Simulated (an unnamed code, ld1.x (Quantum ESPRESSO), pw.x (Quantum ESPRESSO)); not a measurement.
Equation-of-state test of one TM potential (lead (Pb))

```json
{
  "Element": "lead",
  "Generator": "ld1.x (Quantum ESPRESSO) 7.5",
  "Type": "norm-conserving Troullier–Martins (Kleinman–Bylander form)",
  "Functional": "PBE",
  "Relativity": "scalar-relativistic",
  "Frozen core": "[Xe] 4f14",
  "Valence charge": "14",
  "Reference configuration": "5d10 6s2 6p2",
  "Partial waves": "6s (bound): rc 2.02 bohr; 5d (bound): rc 2.10 bohr; 6p (bound): rc 2.35 bohr",
  "Local potential": "the p channel",
  "Core correction": "Bessel-smoothed model core, default radius (core density twice the valence density)"
}
```

Atomic tests: cutoffs needed: 50 Ry and 80 Ry (the cutoffs (Ry, on a coarse ladder) from which the occupation-weighted sum of valence levels, in a spherical-Bessel basis at the reference potential, stays within 10 and 1 mRy of its value at 400 Ry); ghost test: no extra level below or beside the all-electron valence levels (s, d, p, f tested) (spherical-Bessel basis up to 400 Ry, 20 bohr box); largest excitation error: -55 meV (all-electron minus pseudo) for 5d10 6s1 6p0, out of 7 test configurations.

Crystal test: bcc Pb in pw.x 7.5, no spin, 12³ k-points, Fermi–Dirac smearing 0.01 Ry, cutoffs 100/400 Ry. The reference is all-electron LAPW (unnamed code) with the same functional, mesh and smearing; V0 and B0 come from Birch–Murnaghan fits to the pressures at five volumes. Errors are pseudo minus all-electron; Δ is the rms difference of the E(V) curves that follow from these fits, minima aligned, over ±6 % about the mean V0. Mesh and smearing are coarse, so the numbers serve the comparison and aren't converged zero-temperature values; the lattice is a test structure that the element need not adopt.

All-electron: a0 = 4.003 Å (V0 = 32.06 Å³/atom), B0 = 38.1 GPa.

Q: How far does the potential miss the all-electron equation of state?

A: mean pressure error (GPa): +1.16; a0 (Å): 4.040; a0 error (%): +0.93; B0 error (%): +0.5; Δ (meV/atom): 7.6. This is a poor potential for the solid.

```
V (Å³/atom)  P all-electron (GPa)  P pseudo (GPa)
     30.435                  2.24            3.69
     31.236                  1.06            2.34
     32.037                  0.03            1.17
     32.838                 -0.86            0.15
     33.639                 -1.64           -0.74
```

Q: At the middle volume, how do free energy and pressure move when the wave cutoff is lowered (ecutrho kept at four times it)?

A:

| cutoff (Ry) | shift of F (meV/atom) | shift of P (GPa) |
| --- | --- | --- |
| 45 | +242.5 | -11.61 |
| 60 | +20.4 | +0.41 |
| 80 | +4.9 | -0.14 |

The run at the middle volume (72 k-points, 7 iterations) took about 51 s on one core of a shared host (Neoverse-V1, 32 threads, 247 GiB, load 15).
